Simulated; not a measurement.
An O vacancy next to H started in the widest void in cubic perovskite SrTiO3, 40 atoms, charge 0

All numbers come from an electronic-structure code (PAW, plane waves, no spin–orbit coupling) at the single k point (¼, ¼, ¼) without its symmetry partners. The atoms were relaxed with PBEsol in a fixed cell; other functionals are single points on those atoms unless said otherwise. The valence top and gap of the host come from its small cell on a dense mesh, with the band extrema sought between the mesh points, lined up by the mean potential, PBEsol gap 1.85 eV, r²SCAN gap 2.29 eV.

Relaxed structure:

```
CELL_PARAMETERS angstrom
7.78282 0.00000 0.00000
0.00000 7.78282 0.00000
0.00000 0.00000 7.78282
ATOMIC_POSITIONS crystal
Sr 0.99375 0.99812 0.99960
Sr 0.99348 0.99726 0.50070
Sr 0.99369 0.50336 0.99983
Sr 0.99419 0.50268 0.49990
Sr 0.50111 0.99586 0.99968
Sr 0.49979 0.99700 0.49979
Sr 0.49905 0.50323 0.00013
Sr 0.49991 0.50349 0.49885
Ti 0.24801 0.25028 0.24110
Ti 0.24692 0.24924 0.75830
Ti 0.24677 0.75233 0.25170
Ti 0.24673 0.74989 0.74831
Ti 0.74725 0.25021 0.25124
Ti 0.74467 0.25015 0.74792
Ti 0.74728 0.75013 0.24957
Ti 0.74679 0.74969 0.74994
O 0.26296 0.23565 0.99973
O 0.23564 0.76147 0.99994
O 0.25960 0.73758 0.50000
O 0.73389 0.25941 0.99947
O 0.76101 0.23974 0.49956
O 0.75911 0.73994 0.99973
O 0.73580 0.75938 0.49980
O 0.99997 0.26272 0.24290
O 0.00048 0.23721 0.75515
O 0.99693 0.73652 0.26110
O 0.99734 0.76242 0.73872
O 0.49449 0.23651 0.27001
O 0.49537 0.26289 0.72866
O 0.49728 0.76171 0.23726
O 0.49774 0.73745 0.76236
O 0.23384 0.00163 0.26935
O 0.26048 0.00238 0.73088
O 0.25988 0.49651 0.24576
O 0.23448 0.49699 0.75488
O 0.75978 0.99936 0.23914
O 0.73542 0.99974 0.76030
O 0.73432 0.49972 0.25877
O 0.76036 0.50008 0.74042
H 0.23372 0.26143 0.49975
```

Chemical potentials μ are those of reference phases of the elements at zero temperature by the same functional (the usual solids, diamond for C, grey Sn, and the molecules H2, N2, O2, F2, Cl2, Br2 and S8).

| functional | E(defect) − E(host) − Σ nμ + q·E_VBM (eV) | monopole (eV) | alignment (eV) | formation energy at E_F = VBM (eV) | moment (μB) | wall time, shared host |
| --- | --- | --- | --- | --- | --- | --- |
| PBEsol | 4.34 | 0.00 | 0.00 | 4.34 | 1.0 | 100 s on 7 threads of Neoverse-V2 (relaxation) |
| r²SCAN | 4.70 | 0.00 | 0.00 | 4.70 | 1.0 | 39 s on 7 threads of Neoverse-V2 |

r²SCAN one-electron levels near the gap (the ten most localised at most), from the host's valence top:

```tsv
level (eV)	spin	filling	atoms sharing it	element of the atom with most weight
-0.26	down	1.00	22.1	spread
-0.25	up	1.00	22.2	spread
-0.23	down	1.00	20.0	spread
-0.22	up	1.00	19.9	spread
```

All elements are taken at their own reference at once; growth conditions shift these energies, within the limits that competing phases set.

The ideal cubic host may itself distort, and that gain is in these energies.

One k point and a cell of this size can leave errors of several tenths of an eV in such numbers.
